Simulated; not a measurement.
PbO (rocksalt) at its r2SCAN geometry, in a plane-wave code. The base run uses r2SCAN on a modest mesh; each further run changes one setting, sensibly or not. Doubtful ones may also carry a cap on iterations. All numbers are computed, and spin polarisation is off unless an edit sets a moment.

Base input:
```yaml
crystal:
  lattice:
    - [0.0, 2.6065174966, 2.6065174966]
    - [2.6065174966, 0.0, 2.6065174966]
    - [2.6065174966, 2.6065174966, 0.0]
  atoms:
    - { symbol: Pb, position: [0.0, 0.0, 0.0] }
    - { symbol: O, position: [0.5, 0.5, 0.5] }
kpoints:
  mp_grid: { grid: [6, 6, 6] }
hamiltonian:
  xc: r2scan
scf:
  occupations: { method: fixed }
  n_extra_bands: 4
output:
  forces: true
  stress: true
  eigenvalues: true
  write_density: true
  write_potential: true
  elf: true
  volumetric_format: npy
```

Base results:
```
Basis set: ecut = 500 eV, 893 PW (Γ)
Symmetry: 48 space group operations
Space group: Fm-3m (ITA 225)
k-points: 16 of 216
SCF converged after 7 iterations
Free energy (F): -12488.829866 eV
Fermi energy:    10.417199 eV
--- Stress (GPa, compression-positive) ---
       -0.178179       0.000000       0.000000
        0.000000      -0.178179       0.000000
        0.000000       0.000000      -0.178179
  P = ⅓ Tr σ = -0.1782 GPa (-1.782 kbar)
--- Band table (eV; the first three rows and the last of 16) ---
  k-point 0: bands = […, -6.6441, -6.6441, 2.6578, 7.6885, 7.6885, 7.6885, 19.0592, 19.0592, 19.0592, 21.0750]
  k-point 1: bands = […, -6.6524, -6.6524, 2.3282, 7.7839, 7.7839, 8.1886, 16.0161, 17.9091, 17.9091, 20.3913]
  k-point 2: bands = […, -6.6263, -6.6263, 1.7870, 7.9942, 7.9942, 9.2456, 12.6793, 16.3224, 16.3224, 20.5387]
  k-point 15: bands = […, -6.5892, -5.8556, 3.3654, 5.2399, 6.1979, 8.5794, 14.6516, 15.2087, 15.2156, 20.7524]
```
The gap over this mesh is 0.311 eV.

Run as `dft run input.yaml --threads 4 --pin off --max-ram 3686MiB --backend cpu --events-out ev --progress --plain --runs-dir out`. Wall time 1.2 s on 4 threads of AMD EPYC 7R13 Processor (Zen 3), with other jobs on the host, load about 0.6 per core; peak host memory 0.49 GiB.

**Question.** Predict the outcome of this edit.
```yaml
hamiltonian:
  xc: lda
```

**Answer.** The cutoff follows the functional, from 500 to 420 eV. The mean stress moves by -4.96 GPa and the gap on the mesh by +0.289 eV (to 0.600). It's another functional on the same cell, so totals aren't comparable.
Lines that differ from the base's log, and the results:
```
Basis set: ecut = 420 eV, 701 PW (Γ)
SCF converged after 6 iterations
Free energy (F): -12156.897191 eV
Fermi energy:    9.842038 eV
--- Stress (GPa, compression-positive) ---
       -5.137994       0.000000       0.000000
        0.000000      -5.137994       0.000000
        0.000000       0.000000      -5.137994
  P = ⅓ Tr σ = -5.1380 GPa (-51.380 kbar)
```

**Question.** These lines are set or replaced. What follows?
```yaml
scf:
  occupations: { method: cold, width: 0.2 }
```

**Answer.** Energy, stress and gap stay within 1 meV an atom, 0.1 GPa and 0.005 eV of the base. The term −TS is +0.3 meV an atom, of a sign that arises since this scheme's broadening is partly negative.

**Question.** These lines are set or replaced. What follows?
```yaml
hamiltonian:
  xc: scan
```

**Answer.** The program doesn't start.
```
Error: YAML parse error: line 12 column 7: hamiltonian.xc: unknown variant `scan`, expected one of […]
```

**Question.** Predict the outcome of this edit.
```yaml
scf:
  occupations: { method: gaussian, width: 0.05 }
```

**Answer.** Energy, stress and gap stay within 1 meV an atom, 0.1 GPa and 0.005 eV of the base.

One of the further runs printed
```
SCF converged after 7 iterations
Free energy (F): -12489.459346 eV
Fermi energy:    10.443441 eV
--- Stress (GPa, compression-positive) ---
        5.239274       0.000000       0.000000
        0.000000       5.239274       0.000000
        0.000000       0.000000       5.239274
  P = ⅓ Tr σ = 5.2393 GPa (52.393 kbar)
--- Band table (eV; the first three rows and the last of 16) ---
  k-point 0: bands = […, -6.6607, -6.6607, 2.6948, 7.7064, 7.7064, 7.7064, 19.2142, 19.2142, 19.2142, 21.1345]
  k-point 1: bands = […, -6.6683, -6.6683, 2.3572, 7.8004, 7.8004, 8.2097, 16.0964, 18.0345, 18.0345, 20.4426]
  k-point 2: bands = […, -6.6365, -6.6365, 1.8012, 8.0077, 8.0077, 9.2704, 12.7240, 16.4282, 16.4282, 20.5743]
  k-point 15: bands = […, -6.5911, -5.8101, 3.3946, 5.2417, 6.2089, 8.6061, 14.6713, 15.2347, 15.2942, 20.8050]
```

**Question.** Which setting had been changed?
A. hamiltonian.dispersion: d4
B. basis.ecutwfc: 500
C. scf.occupations: cold 1.5
D. basis.ecutrho_ratio: 1

**Answer.** D. The free energy moves by -315 meV an atom, the mean stress by +5.42 GPa and the gap on the mesh by +0.007 eV (to 0.318). A density grid this coarse aliases the density, so the change is an error.

**Question.** What happens with this change?
```yaml
scf:
  occupations: { method: methfessel_paxton, width: 4 }
```

**Answer.** The free energy moves by +365 meV an atom, the mean stress by -3.17 GPa and the gap on the mesh by -0.095 eV (to 0.216). The term −TS is +530 meV an atom, of a sign that arises since this scheme's broadening is partly negative. A width of 4 eV moves electrons across a gap of 0.31 eV: this is no longer the ground state.
Lines that differ from the base's log, and the results:
```
SCF converged after 7 iterations
Free energy (F): -12488.099406 eV
Internal energy: -12489.158985 eV  (E = F + TS)
E sigma→0 (E₀):  -12488.364301 eV
Entropy (-TS):   1.059579 eV (529.789 meV/atom)
Fermi energy:    11.057746 eV
--- Stress (GPa, compression-positive) ---
       -3.348944       0.000000       0.000000
        0.000000      -3.348944       0.000000
        0.000000       0.000000      -3.348944
  P = ⅓ Tr σ = -3.3489 GPa (-33.489 kbar)
```

**Question.** Predict the outcome of this edit.
```yaml
kpoints:
  mp_grid: { grid: [4, 4, 4] }
```

**Answer.** The free energy moves by +10.4 meV an atom, the mean stress by -0.97 GPa and the gap on the mesh by -0.060 eV (to 0.250). The mesh is too coarse.
```
k-points: 8 of 64
SCF converged after 7 iterations
Free energy (F): -12488.809046 eV
Fermi energy:    10.399839 eV
--- Stress (GPa, compression-positive) ---
       -1.149287       0.000000       0.000000
        0.000000      -1.149287       0.000000
        0.000000       0.000000      -1.149287
  P = ⅓ Tr σ = -1.1493 GPa (-11.493 kbar)
```

**Question.** Predict the outcome of this edit.
```yaml
scf:
  occupations: { method: fermi_dirac, width: 0.2 }
```

**Answer.** The free energy moves by -4.2 meV an atom, the mean stress by +0.19 GPa and the gap on the mesh by +0.007 eV (to 0.318). The term −TS is -10.0 meV an atom. A width of 0.2 eV moves electrons across a gap of 0.31 eV: this is no longer the ground state.
```
SCF converged after 7 iterations
Free energy (F): -12488.838265 eV
Internal energy: -12488.818239 eV  (E = F + TS)
E sigma→0 (E₀):  -12488.828252 eV
Entropy (-TS):   -0.020027 eV (-10.013 meV/atom)
Fermi energy:    10.695648 eV
--- Stress (GPa, compression-positive) ---
        0.016169       0.000000       0.000000
        0.000000       0.016169       0.000000
        0.000000       0.000000       0.016169
  P = ⅓ Tr σ = 0.0162 GPa (0.162 kbar)
--- Band table (eV; the first three rows and the last of 16) ---
  k-point 0: bands = […, -6.6418, -6.6418, 2.6610, 7.6990, 7.6990, 7.6990, 19.0611, 19.0611, 19.0611, 21.0741]
  k-point 1: bands = […, -6.6501, -6.6501, 2.3315, 7.7945, 7.7945, 8.1985, 16.0183, 17.9109, 17.9109, 20.3911]
  k-point 2: bands = […, -6.6242, -6.6242, 1.7901, 8.0050, 8.0050, 9.2537, 12.6830, 16.3240, 16.3240, 20.5391]
  k-point 15: bands = […, -6.5872, -5.8502, 3.3676, 5.2465, 6.2058, 8.5882, 14.6586, 15.2137, 15.2188, 20.7538]
```

Spin-orbit coupling is left out; in compounds of Pb, Bi, Tl or Hg it can lower a gap by up to about 1 eV, split its edges or invert the bands.
